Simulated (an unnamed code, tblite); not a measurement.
# CsH with GFN2-xTB from a Python script

These are simulated results from tblite 0.8.0, not measurements. The cell was built from a prototype and was relaxed with r2SCAN in plane waves (unnamed code). Not every such cell is a known phase. All runs are without spin polarisation.

Space group P6_3/mmc (No. 194), hexagonal; conventional cell a = 5.339 Å, c = 6.352 Å, 39.21 Å³ an atom. Around Cs lie 5 H at 3.08–3.18 Å; around H lie 5 Cs at 3.08–3.18 Å.

tblite solves periodic systems at the zone centre alone, so the script builds a cluster of 2×2×2 conventional cells (32 atoms), which folds in a coarse mesh of k points.

run.py reads:

```python
import json
from ase import Atoms
from ase.build import make_supercell
from ase.units import Bohr, GPa, Hartree
from tblite.interface import Calculator

atoms = Atoms(['Cs', 'Cs', 'H', 'H'],
              cell=[[5.33942023, 0.0, 0.0], [-2.66971011, 4.62407356, 0.0], [0.0, 0.0, 6.35160468]],
              scaled_positions=[[0.333333333, 0.666666667, -0.062499458], [0.666666667, 0.333333333, 0.437500542], [0.333333333, 0.666666667, 0.437499458], [0.666666667, 0.333333333, 0.937499458]],
              pbc=True)
cluster = make_supercell(atoms, [[2, 0, 0], [0, 2, 0], [0, 0, 2]])
calc = Calculator('GFN2-xTB', cluster.numbers, cluster.positions / Bohr, lattice=cluster.cell[:] / Bohr, periodic=cluster.pbc)
calc.set('temperature', 0.02 / Hartree)
calc.set('max-iter', 150)
res = calc.singlepoint()
levels = res.get('orbital-energies') * Hartree
nv = round(res.get('orbital-occupations').sum() / 2)
cells = len(cluster) // len(atoms)
out = {'energy_per_cell': res.get('energy') * Hartree / cells, 'homo': levels[nv - 1], 'lumo': levels[nv],
       'stress': (-res.get('virial') * Hartree / cluster.get_volume() / GPa).tolist(), 'charges': res.get('charges')[:len(atoms)].tolist(), 'electrons': 2 * nv / cells}
json.dump(out, open('results.json', 'w'))
for key, value in out.items():
    print(key, value)
```

Command: `python run.py`.

What it printed:

```
------------------------------------------------------------
  cycle        total energy    energy error   density error
------------------------------------------------------------
      1     -10.24947400495  -1.0270162E+01   7.0447979E-01
      2     -10.84763355562  -5.9815955E-01   2.3420824E-01
      3     -11.13637191167  -2.8873836E-01   5.9859492E-01
      4     -10.45761736593   6.7875455E-01   1.6829914E+00
      5     -11.07817068401  -6.2055332E-01   6.2613122E-01
      6     -11.13815533043  -5.9984646E-02   3.4186541E-01
      7     -11.15836201397  -2.0206684E-02   2.2464468E-01
      8     -11.16837887347  -1.0016860E-02   1.3118402E-01
      9     -11.17215317628  -3.7743028E-03   5.8347568E-02
     10     -11.17292353991  -7.7036363E-04   2.0337011E-02
     11     -11.17302313454  -9.9594633E-05   4.9449625E-03
     12     -11.17302996910  -6.8345521E-06   7.4987444E-05
     13     -11.17302986794   1.0115292E-07   7.7409536E-04
     14     -11.17302995468  -8.6732904E-08   4.0580275E-04
     15     -11.17302999280  -3.8128647E-08   1.5905133E-04
     16     -11.17302999219   6.0937211E-10   1.7894486E-04
     17     -11.17302999412  -1.9279298E-09   1.6067602E-04
     18     -11.17302999844  -4.3163286E-09   6.8788130E-05
     19     -11.17302999933  -8.9181640E-10   1.8445763E-05
------------------------------------------------------------

energy_per_cell -38.00420404670183
homo -12.660187387276371
lumo -7.953307088240244
stress [[1.3947851152739137, -0.0003418093624604301, -4.037008352500284e-06], [-0.0003418093624603738, 1.3943904348810872, 2.33076786421482e-06], [-4.037008352505027e-06, 2.3307678642085845e-06, 1.6260494694546543]]
charges [0.6195158201468247, 0.619515820174076, -0.6195124438199593, -0.6195104873013535]
electrons 4.0
```

The cycle table is in hartree for the whole cluster, and the lines after it are in eV (the energy for one cell). The printed stress is in GPa and positive in compression, and the pressure is its mean diagonal.

GFN2-xTB gives a gap of 4.71 eV. On the same cell, plane-wave PBE (unnamed code, 6×6×4 k points and the special points) gives a gap of 2.94 eV and r2SCAN a gap of 3.20 eV; on shared hosts these took about 4.6 and 10 core-seconds on the 4-atom cell. Spin-orbit coupling, left out in all these runs, can cut or reorder the gap by tenths of an eV, up to about 1 eV with Pb or Bi. xTB was fitted to molecules, so gaps, charges and pressures of solids can be far off, and the gap also depends on the size of the cluster.

The same script was run on cells scaled at fixed shape and fractional coordinates:

```tsv
volume (Å³/atom)	energy (meV/atom)	pressure (GPa, positive in compression)	gap (eV)
34.50	37.3	1.17	5.01
36.85	20.0	1.25	4.91
39.21	0.0	1.47	4.71
41.56	-22.0	1.49	4.53
43.91	-43.2	1.38	4.38
```

The minimum lies beyond the largest of these volumes.

xTB was fitted mostly to molecules, and a small cluster samples few k points, so gaps, pressures and kinks along a curve can be far from a solid's.

Spin-orbit coupling is left out.
